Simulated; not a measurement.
Method: DFT PBE, scalar-relativistic, plane waves, PAW, and for the lanthanide a 4f-in-core norm-conserving potential. Settings: cutoff 690 eV, Γ-centred meshes spaced at most about 0.3 Å⁻¹, and about 0.25 Å⁻¹ or finer for metals (2π included), Gaussian smearing. No spin polarisation.

The zero of energy is the elements' standard structures at the same level; no fitted shifts are applied. The references include crystalline Br.

Temperature and zero-point effects are left out. Larger cells and other orderings weren't all tried, so the list isn't exhaustive. An odd number of valence electrons (the lanthanide is held trivalent, its 4f shell in the core) allows no gap without spin; another valence of the lanthanide, a larger cell or a magnetic state could open one. The reference form of Br is held partly by dispersion forces, which this level lacks.

A search for LiTbBr₃ gave 4 distinct relaxed structures. Coordination counts Br atoms around Li and Tb (those within 1.25 times the shortest such distance or 1.15 times the sum of covalent radii, 1.27 where that leaves under three; the shortest distance is added where it exceeds 1.18 times the sum of covalent radii). Cells relaxed within their symmetry can be saddle points.

Q: Which structure of LiTbBr₃ came out lowest?

A: The one with space group P4mm (No. 99), reached from: KCrCl3 type (P4mm). It has a = 5.217 Å, c = 5.264 Å, 28.7 Å³/atom, no gap on the mesh. Li has 6 Br at 2.52–2.75 Å; around Tb lie 4 Br at 2.90 Å; Br on a site of symmetry 2mm is surrounded by 2 Li at 2.62 Å and 2 Tb at 2.90 Å; around Br on a site of symmetry 4mm lie 1 Li at 2.52 Å and 1 Li at 2.75 Å. Its energy over the elements is −1.25 eV/atom. A negative formation energy is needed for stability but isn't enough: competing phases decide. An observed structure of this formula, if there is one, may be missing.

```xyz
5
Lattice="5.2167 0.0000 0.0000 0.0000 5.2167 0.0000 0.0000 0.0000 5.2645" Properties=species:S:1:pos:R:3 pbc="T T T"
Li    2.6083    2.6083    2.4681
Tb    0.0000    0.0000    0.9485
Br    2.6083    0.0000    2.2158
Br    2.6083    2.6083    4.9846
Br    0.0000    2.6083    2.2158
```

Q: How much higher is the P6/mmm structure with 37.8 Å³/atom and coordination Li 6 from 3.2 Å, Tb 12 from 4.2 Å (reached from: random cell)?

A: 1.45 eV/atom. It has no gap on its mesh.

Q: How much higher is the Pm-3m structure with 24.6 Å³/atom and coordination Li 6, Tb 12 (reached from: Na3ClO type (Pm-3m))?

A: 174 meV/atom. It has the cubic perovskite type. It has no gap on its mesh.

Some types were kept out of the candidates beforehand, so the set may lack a known form.

The lanthanide is trivalent by construction, without f bands, f moments or other valences. The reference runs of the other elements, and any phases without the lanthanide, used 420 eV, which shifts energies against them by under 10 meV/atom. The lanthanide's reference is the lowest of its hcp, dhcp and fcc cells.
